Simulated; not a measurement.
System: ZnO (zinc blende type), 2 atoms in the cell.

```xyz
2
Lattice="0.0000 2.3100 2.3100 2.3100 0.0000 2.3100 2.3100 2.3100 0.0000" Properties=species:S:1:pos:R:3 pbc="T T T"
Zn    0.0000    0.0000    0.0000
O     1.1550    1.1550    1.1550
```

Theory: HSE06, plane waves, PAW datasets (generated soft set 1).

Cutoff 420 eV; exchange singularity: regularized; k-mesh 4×4×4 Γ-centred; Fermi–Dirac smearing of 0.02 eV; no spin polarisation.

Q: How large is the gap on this mesh, is it direct, and where do the band edges lie (fractions of the reciprocal vectors of this cell)?

A: 2.33 eV, direct at (0.000, 0.000, 0.000).

Q: List the levels near the gap at (0.000, 0.000, 0.000), (0.000, 0.000, 0.250), (0.000, 0.250, 0.250), (0.000, 0.250, -0.500), in eV from the top of the valence band (v1 is the highest filled band, c1 the lowest empty one).

A: 
```json
{"k": "(0.000, 0.000, 0.000)", "v4": "-5.59", "v3": "0.00", "v2": "0.00", "v1": "0.00", "c1": "2.33", "c2": "15.40", "c3": "15.40"}
{"k": "(0.000, 0.000, 0.250)", "v4": "-5.59", "v3": "-2.51", "v2": "-0.40", "v1": "-0.40", "c1": "4.99", "c2": "12.17", "c3": "15.55"}
{"k": "(0.000, 0.250, 0.250)", "v4": "-5.53", "v3": "-2.13", "v2": "-1.05", "v1": "-1.05", "c1": "5.53", "c2": "12.38", "c3": "15.02"}
{"k": "(0.000, 0.250, -0.500)", "v4": "-5.41", "v3": "-4.07", "v2": "-2.04", "v1": "-1.48", "c1": "8.00", "c2": "10.49", "c3": "12.89"}
```

This cubic structure is a model: it isn't the usual form of the substance at ambient conditions, and such phases are metastable or hypothetical. The k-mesh is modest, so these values aren't fully converged in k.
